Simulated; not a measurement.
Level of theory: DFT PBE, scalar-relativistic, plane waves, PAW. All cells share a 420 eV cutoff and Γ-centred k meshes spaced about 0.3 Å⁻¹ or finer (0.25 for metals, 2π included). No spin polarisation.

All energies are static (0 K, no zero-point motion).

Two relaxed structures of As₄Se:

A.

```yaml
crystal:
  lattice:
    - [1.92843, 1.11338, 8.16524]
    - [-1.92843, 1.11338, 8.16524]
    - [0.00000, -2.22676, 8.16524]
  atoms:
    - { symbol: As, position: [0.59491, 0.59491, 0.59491] }
    - { symbol: As, position: [0.20344, 0.20344, 0.20344] }
    - { symbol: As, position: [0.40509, 0.40509, 0.40509] }
    - { symbol: As, position: [0.79656, 0.79656, 0.79656] }
    - { symbol: Se, position: [0.00000, 0.00000, 0.00000] }
```

B.

```yaml
crystal:
  lattice:
    - [1.91521, 1.10575, 17.16561]
    - [-1.91521, 1.10575, 17.16561]
    - [0.00000, -2.21149, 17.16561]
  atoms:
    - { symbol: As, position: [0.75189, 0.75189, 0.75189] }
    - { symbol: As, position: [0.44438, 0.44438, 0.44438] }
    - { symbol: As, position: [0.24811, 0.24811, 0.24811] }
    - { symbol: As, position: [0.55563, 0.55563, 0.55563] }
    - { symbol: As, position: [0.15396, 0.15396, 0.15396] }
    - { symbol: As, position: [0.84604, 0.84604, 0.84604] }
    - { symbol: As, position: [0.34751, 0.34751, 0.34751] }
    - { symbol: As, position: [0.65249, 0.65249, 0.65249] }
    - { symbol: Se, position: [0.04579, 0.04579, 0.04579] }
    - { symbol: Se, position: [0.95421, 0.95421, 0.95421] }
```

**Question.** Which is lower in energy, and by how much?

**Answer.** B is lower, by 8 meV/atom. A has space group R-3m (No. 166), 21.0 Å³/atom and no gap on its mesh; B has space group R-3m (No. 166), 21.8 Å³/atom and no gap. Counting As atoms around Se (those within 1.25 times the shortest such distance or 1.15 times the sum of covalent radii; a plus sign parts nearer from farther groups; the shortest distance is added where it is long for a bond), A has Se 6 from 2.8 Å and B has Se 3+3. B holds As–As nets (shortest 2.57 Å); in A the shortest As–As distance is 2.64 Å, near bonding range too. Even the lower one lies +0.08 eV/atom against the reference forms of the elements (uncorrected), so neither is stable at this level. In A, As on its first site is surrounded by 3 As at 2.64 Å and 3 Se at 2.84 Å; As on its second site is surrounded by 3 As at 2.64 Å and 3 As at 2.86 Å; Se is surrounded by 6 As at 2.84 Å. In B, around As on its first site lie 3 As at 2.58 Å and 3 Se at 3.00 Å; As on its second site is surrounded by 3 As at 2.58 Å and 3 As at 3.13 Å; around Se lie 3 As at 2.75 Å and 3 As at 3.00 Å; 2 more sites not described. Both come from trial cells of a structure search.

For metals, differences of a few meV/atom aren't resolved. No dispersion correction is applied, so the spacing and binding between layers, chains or molecules are poorly described (R-3m at 21.8 Å³/atom), and this can change margins and order among such cells. Cells relaxed within their symmetry can be saddle points.

Of two of the runs behind this (PBE cell relaxation; inputs of 5 to 10 atoms), the shorter took 2.4 min of wall time and the longer 7 min, on 1 to 4 threads of Intel Xeon 6975P-C (Granite Rapids). Launch command of the longer: `dft run input.yaml --threads 4 --pin off --max-ram 10240MiB --backend cpu --events-out ev --progress --plain --runs-dir out`. The hosts were shared, so the times are rough. The program was a development build.
